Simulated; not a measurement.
An ordered 4-atom cell of Ga₂SbN on the zincblende lattice (P-4m2), relaxed with r2SCAN. It is tetragonal, P-4m2 (No. 115); conventional cell a = 3.580 Å, c = 5.894 Å, 18.88 Å³ an atom. N is surrounded by 4 Ga at 2.03 Å; Ga is surrounded by 2 N at 2.03 Å and 2 Sb at 2.68 Å; Sb is surrounded by 4 Ga at 2.68 Å.

```xyz
4
Lattice="3.5796 0.0000 0.0000 0.0000 3.5796 0.0000 0.0000 0.0000 5.8944" Properties=species:S:1:pos:R:3 pbc="T T T"
N     0.0000    0.0000    0.0000
Ga    0.0000    1.7898    4.9365
Sb    1.7898    1.7898    2.9472
Ga    1.7898    0.0000    0.9579
```

The questions ask for values computed with a plane-wave code on this geometry. All values are calculated for a non-magnetic cell, which may be hypothetical.

Question: What gap does r2SCAN give, and where are the band edges?

Answer: r2SCAN gives no gap: the lowest nominally empty band dips 1.89 eV below the top of the last filled one (its bottom at M, the top at X), so the cell is a metal or semimetal at this level.

Question: What does PBE give for the gap (8×8×4 mesh)?

Answer: PBE gives no gap: the lowest nominally empty band dips 1.83 eV below the top of the last filled one (its bottom at M, the top at X), so the cell is a metal or semimetal at this level.

Question: Estimate the gap with PBE+SOC on 8×8×4.

Answer: With PBE+SOC the bands overlap by 1.79 eV (counted from 1, band 46 peaks at X and band 47 bottoms out at M): no gap. Spin-orbit coupling itself accounts for +0.04 eV.

Only the levels marked +SOC include spin-orbit coupling.

Cost: 5 timed runs behind this (inputs of 4 atoms) needed 9.1 to 52 s of wall time each (median 40 s), on 2 threads (processor not recorded). For example: PBE band structure, 9.1 s; r2SCAN single point, 16 s; PBE relaxation, 41 s; r2SCAN relaxation, 52 s. The times give a sense of scale, and aren't a controlled comparison. The program was a development build.
